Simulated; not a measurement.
Relaxing BBr3

Method: DFT PBE, scalar-relativistic, plane waves, PAW. Cutoff 420 eV, Γ-centred k mesh, Gaussian smearing, no spin polarisation in the final step.

The start puts BBr3 on the sites of a reported RuBr3 cell (P6_3/mcm, No. 193), with B in place of Ru, at a guessed volume.

```
B Br
1.0
     6.85163    0.00000    0.00000
    -3.42582    5.93369    0.00000
     0.00000    0.00000    6.18974
B Br
2 6
Direct
  0.00000 0.00000 0.00000
  0.00000 0.00000 0.50000
  0.31150 0.31150 0.25000
  0.00000 0.31150 0.75000
  0.68850 0.00000 0.25000
  0.68850 0.68850 0.75000
  0.00000 0.68850 0.25000
  0.31150 0.00000 0.75000
```

Cell and atoms relax at zero pressure; the relaxation can't lower the symmetry of the start. After a coarse first stage the cell is made exact in the group found at 0.06 Å.

The zero of energy is the elements' standard structures at the same level; no fitted shifts are applied.

(1) Which crystal results?

(2) What are its volume, energy, density and gap?

## Answers

(1) It keeps P6_3/mcm (No. 193). Conventional cell: a = 7.137 Å, c = 5.750 Å. B is coordinated by 6 Br at 2.30 Å and 2 B at 2.88 Å; Br is coordinated by 2 B at 2.30 Å.

```
B Br
1.0
     7.13740    0.00000    0.00000
    -3.56870    6.18117    0.00000
     0.00000    0.00000    5.75031
B Br
2 6
Direct
  0.00000 0.00000 0.00000
  0.00000 0.00000 0.50000
  0.25075 0.25075 0.25000
  0.00000 0.25075 0.75000
  0.74925 0.00000 0.25000
  0.74925 0.74925 0.75000
  0.00000 0.74925 0.25000
  0.25075 0.00000 0.75000
```

(2) The volume per atom is 31.7 Å³. The density is 3.3 g/cm³. The energy over the elements is 0.168 eV/atom and the gap on the 6×6×6 mesh is 1.18 eV.

The final run used a 6×6×6 mesh on its 8-atom cell and 0.02 eV smearing. Weakly bound directions are ill-defined at this level, which has no dispersion term. A structure relaxed within its symmetry needn't be a true minimum.

Cost: 3 runs of about 2.5 core-minutes in all, on Intel Xeon Platinum 8259CL (Skylake/Cascade Lake) (shared hosts).